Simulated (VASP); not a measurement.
# C₂H₄O, nudged elastic band: which settings are enough?

C₂H₄O, molecule in box, 7 atoms in the cell. PBE, nudged elastic band; PAW potentials O, C, H (PBE set). VASP 6.6.1.

Wanted: barrier within 0.02 eV.

Path: methyl rotation in CH3CHO; Moving images: 3.

The series start from Cutoff ENCUT (eV): 400; SCF threshold EDIFF (eV): 1e-5; PREC: Normal; LREAL: no. Each series keeps the choices made before it, and each single choice may use up half of a tolerance. Times cover all steps of a run.

## Cutoff ENCUT (eV)

| Cutoff ENCUT (eV) | Barrier (eV) | Time (s) |
|---|---|---|
| 350 | 0.051 | 126 |
| 400 | 0.051 | 170 |
| 450 | 0.050 | 184 |
| 500 | 0.050 | 225 |
| 550 | 0.050 | 240 |
| 600 (reference) | 0.050 | 239 |

Chosen: 350, the loosest value from which every tighter one stays within half of the tolerance.

## SCF threshold EDIFF (eV)

| SCF threshold EDIFF (eV) | Barrier (eV) | Time (s) |
|---|---|---|
| 0.001 | 0.051 | 99 |
| 0.0001 | 0.051 | 108 |
| 1e-5 | 0.051 | 126 |
| 1e-6 (reference) | 0.051 | 175 |

Chosen: 0.001.

## PREC

| PREC | Barrier (eV) | Time (s) |
|---|---|---|
| Normal | 0.051 | 99 |
| Accurate | 0.050 | 193 |

Chosen: Normal; no other choice that stays within half of the tolerance saves 30 % of the time.

## LREAL

| LREAL | Barrier (eV) | Time (s) |
|---|---|---|
| no | 0.051 | 99 |
| Auto | 0.051 | 97 |

Chosen: no.

## All choices together

| Input | Barrier (eV) | Time (s) |
|---|---|---|
| chosen settings | 0.051 | 99 |
| reference settings throughout | 0.050 | 344 |

The tolerance is met.

## The input

INCAR.step1:
```
SYSTEM = H4C2O
ALGO = Normal
EDIFF = 0.001
EDIFFG = -0.02
ENCUT = 350
IBRION = 2
ISIF = 2
ISMEAR = 0
ISYM = 0
LASPH = .TRUE.
LCHARG = .FALSE.
LREAL = .FALSE.
LWAVE = .FALSE.
NELM = 100
NSW = 100
POTIM = 0.5
PREC = Normal
SIGMA = 0.01
```

INCAR.step3:
```
SYSTEM = H4C2O
ALGO = Normal
EDIFF = 0.001
EDIFFG = -0.05
ENCUT = 350
IBRION = 1
IMAGES = 3
ISMEAR = 0
ISYM = 0
LASPH = .TRUE.
LCHARG = .FALSE.
LREAL = .FALSE.
LWAVE = .FALSE.
NELM = 100
NSW = 200
POTIM = 0.3
PREC = Normal
SIGMA = 0.01
SPRING = -5
```

KPOINTS:
```
k-points
0
Gamma
  1 1 1
```

00/POSCAR:
```
H4C2O
1.0
   10.0000000000      0.0000000000      0.0000000000
    0.0000000000     10.5000000000      0.0000000000
    0.0000000000      0.0000000000      9.0000000000
O C H
1 2 4
Direct
    0.6605829089      0.5428052374      0.5001854789
    0.5388317003      0.5516189754      0.5002015716
    0.4445070164      0.4406293518      0.5002085084
    0.4898518802      0.6481441629      0.5002124262
    0.4991984140      0.3498466870      0.5002106599
    0.3781840984      0.4465193054      0.5982076118
    0.3781824584      0.4465143123      0.4022081643
```

01/POSCAR:
```
H4C2O
1.0
   10.0000000000      0.0000000000      0.0000000000
    0.0000000000     10.5000000000      0.0000000000
    0.0000000000      0.0000000000      9.0000000000
O C H
1 2 4
Direct
    0.6609835607      0.5427869641      0.5004408917
    0.5396901214      0.5534314469      0.5004802568
    0.4463580507      0.4437475606      0.5008490861
    0.4901872132      0.6486411249      0.5004300484
    0.4857273335      0.3585007073      0.5565884595
    0.3496858484      0.4654414349      0.5546405643
    0.4167063489      0.4135287934      0.3880051144
```

02/POSCAR:
```
H4C2O
1.0
   10.0000000000      0.0000000000      0.0000000000
    0.0000000000     10.5000000000      0.0000000000
    0.0000000000      0.0000000000      9.0000000000
O C H
1 2 4
Direct
    0.6598605706      0.5423632759      0.5007511388
    0.5380550706      0.5521626092      0.5007511388
    0.4432448706      0.4412796569      0.5007511388
    0.4903309706      0.6475113711      0.5007511388
    0.4596915713      0.3831608460      0.5994530230
    0.3399193462      0.4756806055      0.4984298659
    0.4582360769      0.3839196675      0.4005469770
```

03/POSCAR:
```
H4C2O
1.0
   10.0000000000      0.0000000000      0.0000000000
    0.0000000000     10.5000000000      0.0000000000
    0.0000000000      0.0000000000      9.0000000000
O C H
1 2 4
Direct
    0.6608947594      0.5430563462      0.5007037015
    0.5395771937      0.5534761995      0.5006386050
    0.4461439434      0.4439348651      0.4998133381
    0.4898353398      0.6485295949      0.5008162027
    0.4172989252      0.4129530090      0.6123435045
    0.3503771961      0.4653423548      0.4439929126
    0.4852111190      0.3587856627      0.4431261567
```

04/POSCAR:
```
H4C2O
1.0
   10.0000000000      0.0000000000      0.0000000000
    0.0000000000     10.5000000000      0.0000000000
    0.0000000000      0.0000000000      9.0000000000
O C H
1 2 4
Direct
    0.6604077098      0.5433558105      0.5005923597
    0.5386085595      0.5516792151      0.5005153244
    0.4447240704      0.4405481981      0.5000202697
    0.4891474286      0.6478841846      0.5007710425
    0.3782351439      0.4461432057      0.5978602697
    0.3786750895      0.4465813089      0.4018520538
    0.4995404749      0.3498861094      0.4998231013
```

POSCAR.step1:
```
H4C2O
1.0
   10.0000000000      0.0000000000      0.0000000000
    0.0000000000     10.5000000000      0.0000000000
    0.0000000000      0.0000000000      9.0000000000
O C H
1 2 4
Direct
    0.6600806538      0.5421925896      0.5002049173
    0.5382751538      0.5519919230      0.5002049173
    0.4434649538      0.4411089706      0.5002049173
    0.4905510538      0.6473406849      0.5002049173
    0.4996805538      0.3521472563      0.5002049173
    0.3786430538      0.4456483039      0.5980878062
    0.3786430538      0.4456483039      0.4023220284
```

POSCAR.step2:
```
H4C2O
1.0
   10.0000000000      0.0000000000      0.0000000000
    0.0000000000     10.5000000000      0.0000000000
    0.0000000000      0.0000000000      9.0000000000
O C H
1 2 4
Direct
    0.6594204042      0.5427046485      0.5007511388
    0.5376149042      0.5525039818      0.5007511388
    0.4428047042      0.4416210294      0.5007511388
    0.4898908042      0.6478527437      0.5007511388
    0.3797136063      0.4451880255      0.5994530230
    0.3807886616      0.4439842706      0.4005469770
    0.4991053922      0.3522233326      0.4984298659
```

Commands (each step's output is kept before the next begins):
```
cat potpaw_PBE.64/O/POTCAR potpaw_PBE.64/C/POTCAR potpaw_PBE.64/H/POTCAR > POTCAR
cp INCAR.step1 INCAR
cp POSCAR.step1 POSCAR
mpirun -np 2 vasp_gam > vasp.out
cp POSCAR.step2 POSCAR
mpirun -np 2 vasp_gam > vasp.out
# 00 and 04 hold the relaxed ends; the images between are interpolated (pair-distance (IDPP), through a guessed midpoint)
cp INCAR.step3 INCAR
mpirun -np 3 vasp_gam > vasp.out
```

The chosen input took VASP 6.6.1 99 s on 3 cores (AMD EPYC 7R13 (Zen 3)), a shared host.
